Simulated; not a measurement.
**Sn2S3 — 33S NMR of the central transition**

Cell: an entry of the Crystallography Open Database (COD), its atoms then relaxed with PBE in this cell.

Space group Pnma (No. 62); a = 8.8640, b = 3.7470, c = 14.0200 Å.

| site | Wyckoff | site symmetry | x | y | z |
| --- | --- | --- | --- | --- | --- |
| Sn1 | 4c | .m. | 0.1663 | 0.2500 | 0.9478 |
| Sn5 | 4c | .m. | 0.4902 | 0.7500 | 0.8303 |
| S9 | 4c | .m. | 0.2891 | 0.2500 | 0.7857 |
| S13 | 4c | .m. | 0.9806 | 0.7500 | 0.8919 |
| S17 | 4c | .m. | 0.3426 | 0.7500 | 0.0059 |

One atom of each set is listed.

Level of theory: DFT, PBEsol, plane waves and PAW, scalar-relativistic, 420 eV cutoff, Γ-centred 4×9×3 k-points, Fermi–Dirac smearing 0.02 eV.

33S has I = 3/2 and Q = -69.40 mb (Pyykkö 2018); at 7.05 T its Larmor frequency is ν₀ = 23.1 MHz. Only the quadrupole interaction is simulated: positions count from each site's isotropic chemical shift, and shift anisotropy, dipolar and J coupling are left out.

Problem. Simulate the second-order pattern (static powder, Gaussian broadening 50 kHz) of site S17 (3 Sn at 2.57–2.79 Å; also 2 Sn at 3.31 Å).

Solution. The calculation gives C_Q = 9.21 MHz and η = 0.91, so ν_Q = 4.60 MHz and the centre of gravity lies at -5080 ppm (-117 kHz).

```
offset (kHz)  height
      -633.6       1
      -591.2      11
      -548.8      25
      -506.4      28
      -464.0      30
      -421.6      31
      -379.3      33
      -336.9      35
      -294.5      38
      -252.1      41
      -209.7      44
      -167.3      49
      -124.9      56
       -82.5      68
       -40.1      89
         2.3     100
        44.7      87
        87.1      49
       129.5      32
       171.8      28
       214.2      26
       256.6      22
       299.0       9
       341.4       0
```

With ν_Q/ν₀ up to 0.20, terms beyond second order are no longer negligible.

Without spin–orbit coupling (the program notes it for Sn) the gradients can shift by some per cent, and by up to a factor of two, as the program warns.

The run behind this (20 atoms in its input) took 43 s on 4 threads of Arm Neoverse V1. Launch command: `dft run input.yaml --threads 4 --pin off --max-ram 8192MiB --backend cpu --events-out ev --progress --plain --runs-dir out`. The host was shared with other jobs. The program was a development build.
